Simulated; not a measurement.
# GdB2 (AlB2 type): exact exchange against the cheap answer (a further series)

One table from this session's results is given with a row withheld; the runs are named, their logs left out.

Method: DFT at several levels, plane waves, PAW.

4 further runs of the same task are left out: 1 that didn't finish, 3 set aside as unsound or not needed.

**Starting point**

The structure is hexagonal, space group P6/mmm (No. 191). Conventional cell: a = 3.306 Å, b = 3.306 Å, c = 3.957 Å, α = 90.00°, β = 90.00°, γ = 120.00°. Around Gd (site symmetry 6/mmm) lie 12 B at 2.75 Å. B (site symmetry -6m2) is surrounded by 3 B at 1.91 Å and 6 Gd at 2.75 Å.

Structure file:

```xyz
3
Lattice="3.3061 0.0000 0.0000 -1.6531 2.8632 0.0000 0.0000 0.0000 3.9572" Properties=species:S:1:pos:R:3 pbc="T T T"
Gd    0.0000    0.0000    0.0000
B     0.0000    1.9088    1.9786
B     1.6531    0.9544    1.9786
```

An earlier run at PBE+U (U_eff = 6 eV on Gd 4f) left this cell at 12.486 Å³/atom and 0.14 GPa (8×8×6 mesh), no gap, moments in the atoms' spheres Gd 7.05 μB.

The cell stays fixed from here on.

Levels to run, all on a 6×6×4 mesh: HSE06 form (fraction 0.35); PBE0 form (fraction 0.1); HSE06 form (fraction 0.15, screening 0.3 Å⁻¹). Hardware: 4 threads of Arm Neoverse V2, shared host.

An earlier series ran PBE with U = 6 eV on Gd 4f on this mesh: volume 12.486 Å³/atom, pressure -0.53 GPa, no gap, moments in the atoms' spheres Gd 7.05 μB.

Set-up of the first run:

The input, input.yaml:

```yaml
crystal:
  lattice:
    - [3.3061152015, 0.0, 0.0]
    - [-1.6530576007, 2.8631797523, 0.0]
    - [0.0, 0.0, 3.9571721608]
  atoms:
    - { symbol: Gd, position: [0.0, 0.0, 0.0], spin: 7.75 }
    - { symbol: B, position: [0.3333333333, 0.6666666667, 0.5] }
    - { symbol: B, position: [0.6666666667, 0.3333333333, 0.5] }
basis:
  ecutwfc: 420
  ecutrho_ratio: 4
kpoints:
  mp_grid: { grid: [6, 6, 4] }
hamiltonian:
  xc: { preset: hse06, exx: { coeff: 0.35, omega: 0.20787 } }
scf:
  occupations: { method: gaussian, width: 0.05 }
  n_extra_bands: 14
output:
  forces: true
  stress: true
  eigenvalues: true
  populations: true
  hubbard: { sites: [{ species: Gd, l: f }] }
  dos: { projected: true, de: 0.02 }
magnetization:
  spin_polarized: true
checkpoint:
  read: start.run
  write: ck
  compress: false
  write_wavefunctions: false
  write_every: 100000
```

start.run holds the state of a PBE+U run on this cell.

The run is started by

```bash
$ dft run input.yaml --threads 4 --pin off --max-ram 6144MiB --backend cpu --events-out ev --progress --plain --runs-dir out
```

Among the steps run: HSE06 form (fraction 0.35); PBE0 form (fraction 0.1); HSE06 form (fraction 0.15, screening 0.3 Å⁻¹).

One table of the session follows, with a row left open; its other results are not shown here.

| level | pressure (GPa) | largest spin moment (μB) |
| --- | --- | --- |
| PBE with U = 6 eV on Gd 4f (earlier series) | -0.5 | 7.05 |
| HSE06 form (fraction 0.35) | ? | ? |
| PBE0 form (fraction 0.1) | -2.1 | 7.03 |
| HSE06 form (fraction 0.15, screening 0.3 Å⁻¹) | -1.2 | 7.05 |

Q: Estimate the row for HSE06 form (fraction 0.35) from the others.

The run gave: pressure (GPa): -0.4; largest spin moment (μB): 7.09. In the column «pressure (GPa)» it is the highest.

Changes count from PBE with U = 6 eV on Gd 4f. Times are on 4 threads of Arm Neoverse V2, shared host; the hybrid runs also made densities of states.

Caveats from the session: The pressure spans -2.1 to -0.4 GPa, negative where a level wants a smaller cell on this coarse mesh, whose own error is in all of them. «metal» means no gap on the mesh; bands that overlap can still move apart without opening one. Gaps are over this coarse mesh alone, and total energies of different levels can't be compared. The program warned that the SCF threshold is loose for the stress of this hybrid run. For a metal under a hybrid functional this mesh is coarse. Spin–orbit coupling is left out, though the cell holds Gd; it splits the 4f levels. Warnings in the runs' records: filled band counts differ across k points, stress exchange threshold loose, stability check not made, stress scf threshold loose.

Time and hardware: 5 timed runs behind this (inputs of 3 atoms) needed 1.2 to 21 s of wall time each (median 19 s), on 4 threads of Arm Neoverse V2. Of these: PBE+U single point, 1.2 s; PBE+U fixed-volume relaxation, 4.5 s. This isn't a like-for-like benchmark. The machines were shared, and the program was a development build.
